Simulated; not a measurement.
# ThSb (zincblende): other levels of theory at one geometry

An exercise on one series of results from a longer session: the logs are not shown, and one member is left open.

Program: an electronic-structure code. Level of theory: DFT at several levels, plane waves, PAW. These are calculated values, not measurements.

2 further runs of the same task are left out: 1 that didn't finish, 1 set aside as unsound or not needed.

## The system as given

It takes space group F-43m (No. 216, cubic). The conventional cell has a = 7.083 Å, b = 7.083 Å, c = 7.083 Å, α = 90.00°, β = 90.00°, γ = 90.00°. Th (site symmetry -43m) is surrounded by 4 Sb at 3.07 Å. Around Sb (site symmetry -43m) lie 4 Th at 3.07 Å.

Coordinates:

```cif
data_structure
_symmetry_space_group_name_H-M 'F-43m'
_symmetry_Int_Tables_number 216
_cell_length_a 7.0831
_cell_length_b 7.0831
_cell_length_c 7.0831
_cell_angle_alpha 90.000
_cell_angle_beta 90.000
_cell_angle_gamma 90.000
_cell_volume 355.37
loop_
_atom_site_label
_atom_site_type_symbol
_atom_site_symmetry_multiplicity
_atom_site_Wyckoff_symbol
_atom_site_fract_x
_atom_site_fract_y
_atom_site_fract_z
_atom_site_occupancy
Th1 Th 4 a 0.00000 0.00000 0.00000 1
Sb1 Sb 4 d 0.25000 0.25000 0.75000 1
```

This cell comes from an earlier session at PBE: 44.421 Å³/atom at 0.00 GPa, on a 8×8×8 mesh, no gap.

Levels to run: PBE+SOC; r²SCAN; PBEsol; LDA. Hardware: 2 threads of Arm Neoverse V1, shared host.

Set-up of the first run:

The input, input.yaml:

```yaml
crystal:
  lattice:
    - [0.0, 3.5415623784, 3.5415623784]
    - [3.5415623784, 0.0, 3.5415623784]
    - [3.5415623784, 3.5415623784, 0.0]
  atoms:
    - { symbol: Th, position: [0.0, 0.0, 0.0] }
    - { symbol: Sb, position: [0.25, 0.25, 0.25] }
basis:
  ecutwfc: 420
  ecutrho_ratio: 4
kpoints:
  mp_grid: { grid: [8, 8, 8] }
hamiltonian:
  xc: pbe
scf:
  occupations: { method: gaussian, width: 0.05 }
output:
  forces: true
  stress: true
  eigenvalues: true
  populations: true
  hubbard: { sites: [{ species: Th, l: f }] }
  dos: { projected: true, de: 0.02 }
  write_density: true
  write_potential: true
  elf: true
  volumetric_format: npy
magnetization:
  noncollinear: true
  spin_orbit: true
```

Started as:

```console
dft run input.yaml --threads 2 --pin off --max-ram 3072MiB --backend cpu --events-out ev --progress --plain --runs-dir out
```

Steps of the session up to this table: PBE+SOC; r²SCAN; PBEsol; LDA.

One of the session's tables, all rows but one given; the rest of the session is left out.

| level | pressure (GPa) |
| --- | --- |
| PBE | 0.0 |
| LDA | -2.7 |
| PBEsol | -1.8 |
| PBE+SOC | 0.0 |
| r²SCAN | ? |

**Question.** Estimate the row for r²SCAN.

The run gave: pressure (GPa): -0.2. In the column «pressure (GPa)» it lies between PBEsol (-1.8) and PBE (0.0).

The pressure runs from -2.7 GPa (LDA) to 0.0 GPa (PBE); a negative pressure means that level wants a smaller cell, a positive one a larger cell. Total energies of different levels have different zeros and can't be compared.
